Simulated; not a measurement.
## F in β-Si3N4: two kinds of site compared

Calculated with an electronic-structure code (density functional theory, PAW, plane waves); no spin–orbit coupling unless a column names it. Supercells of about 42 atoms, the single k point (¼, ¼, ¼) without its symmetry partners; each charge state relaxed with PBEsol, HSE06 on those atoms; monopole and alignment terms included (assumed dielectric constant 8). The valence top and gap of the host come from its small cell on a dense mesh, with the band extrema sought between the mesh points, lined up by the mean potential; the HSE06 gap is 5.76 eV. E₀ is the formation energy against the elements with the Fermi level at the valence top. One formula unit forms from the elements with ΔH = -8.33 eV.

```csv
site,change in Si atoms,change in N atoms,charge q,E₀ (eV),moment (μB),nearest atoms at the end (Å)
"F started in the widest void at (0.068, 0.075, 0.448)",0,0,0,0.36,1.0,"N 2.10, Si 2.35, N 2.64, N 2.67"
"F started in the widest void at (0.068, 0.075, 0.448)",0,0,−1,1.21,0 (no spin),"Si 1.83, N 2.34, N 2.46, N 2.47"
"F started on a N site at (0.333, 0.667, 0.417)",0,-1,+2,-2.75,0 (no spin),"Si 1.87, Si 1.87, Si 2.40, N 2.66"
"F started on a N site at (0.333, 0.667, 0.417)",0,-1,+1,0.04,1.0,"Si 1.78, Si 1.80, Si 2.44, N 2.45"
"F started on a N site at (0.333, 0.667, 0.417)",0,-1,0,2.65,0 (no spin),"Si 1.65, Si 2.14, Si 2.22, N 2.39"
"F started on a N site at (0.333, 0.667, 0.417)",0,-1,−1,7.47,1.0,"Si 1.79, Si 1.89, N 2.21, N 2.26"
```

With 3Δμ(Si) + 4Δμ(N) = ΔH, both Δμ ≤ 0, a state costs E = E₀ − ΣΔn·Δμ + q·E_F. The potential of F shifts all rows alike, so it doesn't bear on the site.

**Question.** At the Si-rich limit (Δμ(Si) = 0.00, Δμ(N) = -2.08 eV) with the Fermi level at 0.15 of the gap (0.86 eV), which site wins among these states?

**Answer.** F started on a N site at (0.333, 0.667, 0.417), q = +2: -3.11 eV; F started in the widest void at (0.068, 0.075, 0.448), q = −1: 0.35 eV. The first lies 3.46 eV below the second.

**Question.** At the N-rich limit (Δμ(Si) = -2.78, Δμ(N) = 0.00 eV) with the Fermi level at 0.15 of the gap (0.86 eV), which site wins among these states?

**Answer.** F started on a N site at (0.333, 0.667, 0.417), q = +2: -1.03 eV; F started in the widest void at (0.068, 0.075, 0.448), q = −1: 0.35 eV. The first lies 1.38 eV below the second.

States whose charge sits in a host band, or whose spin is in doubt, are left out. One k point without its symmetry partners, a small cell and PBEsol atoms leave errors of several tenths of an eV. Sites or charges missing from the table could lie lower, so a margin could be narrower or wider. A negative energy means that the potential of F must lie below its element's, or that the Fermi level can't stay there.

With the Fermi level low in the gap, F prefers the N site at both chemical limits, and the margin shrinks from 3.46 to 1.38 eV towards N-rich conditions because the substitution has to expel a N atom. The driving force is electron counting: fluoride needs two fewer electrons than the nitride ion it replaces, so the site acts as a double donor and gains energy by giving up both electrons to a low-lying Fermi level. In the +2 state, the two equal Si distances of 1.87 Å suggest a weak fluoride bridge rather than normal terminal Si–F bonds.

Interstitial F instead tends to accept an electron and complete its shell. Raising the Fermi level therefore penalises the substitutional donor and favours the interstitial anion, and the tabulated energies put the reversal in the lower half of the gap at both limits. This suggests that F would compensate itself rather than act as an efficient donor. The energies don't show whether interstitial F can readily displace lattice N.

Run times: 10 of the runs behind this (HSE06 single point; inputs of 2 to 43 atoms) needed 4.6 to 74 s of wall time each (median 35 s), on 2 to 8 threads of AMD EPYC 7R13 or Arm Neoverse V2 (where recorded), plus one NVIDIA GB300 or H100 GPU for 2 of the runs. Launch command of the longest: `dft run in.yaml --threads 7 --pin off --max-ram 13300MiB --runs-dir r --events-out ev --progress --plain`. Some machines were shared with other jobs. The program was a development build.
